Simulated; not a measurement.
Level of theory: DFT PBE, scalar-relativistic, plane waves, PAW. All cells share a 420 eV cutoff and Γ-centred k meshes spaced at most about 0.3 Å⁻¹ (about 0.25 or finer for metals, 2π included). No spin polarisation.

All energies are static (0 K, no zero-point motion).

Question: Which of these relaxed structures of SrTa₂O₂ is the lowest in energy?
A. Space group P4/mbm (No. 127), tetragonal, a = 8.340 Å, c = 3.516 Å. Sr has 4 Ta at 3.36 Å, 2 Sr at 3.52 Å and 8 O at 3.53 Å; around Ta lie 2 O at 1.93 Å, 1 Ta at 2.66 Å and 2 Sr at 3.36 Å; around O lie 2 Ta at 1.93 Å, 2 O at 3.52 Å and 4 Sr at 3.53 Å.
B. Space group I4/mmm (No. 139), tetragonal, a = 3.719 Å, c = 12.094 Å. Around Sr lie 8 O at 3.06 Å and 8 Ta at 3.55 Å; Ta is surrounded by 4 O at 2.36 Å, 4 Ta at 2.63 Å and 4 Sr at 3.55 Å; around O lie 4 Ta at 2.36 Å and 4 Sr at 3.06 Å.
C. Space group R-3m (No. 166), trigonal, a = 5.662 Å, c = 13.616 Å. Sr has 2 O at 2.49 Å and 6 Ta at 3.28 Å; Ta is surrounded by 1 O at 1.74 Å and 3 Sr at 3.28 Å; O is surrounded by 1 Ta at 1.74 Å and 1 Sr at 2.49 Å.

Answer: B. The next of these, A, lies 203 meV/atom higher. Counting O atoms around Sr and Ta (those within 1.25 times the shortest such distance or 1.15 times the sum of covalent radii; the shortest distance is added where it is long for a bond): B has Sr 8, Ta 4; A has Sr 8 from 3.5 Å, Ta 2; C has Sr 2, Ta 1. All come from invented guesses. The lowest form computed isn't among them: it has space group P6/mmm (No. 191), 17.5 Å³/atom and lies 0.52 eV/atom below the best shown.

Spin–orbit coupling, which can matter for Ta, is left out. Cells relaxed within their symmetry can be saddle points. Some candidate types were left out of the draw beforehand, so a known form may be missing.
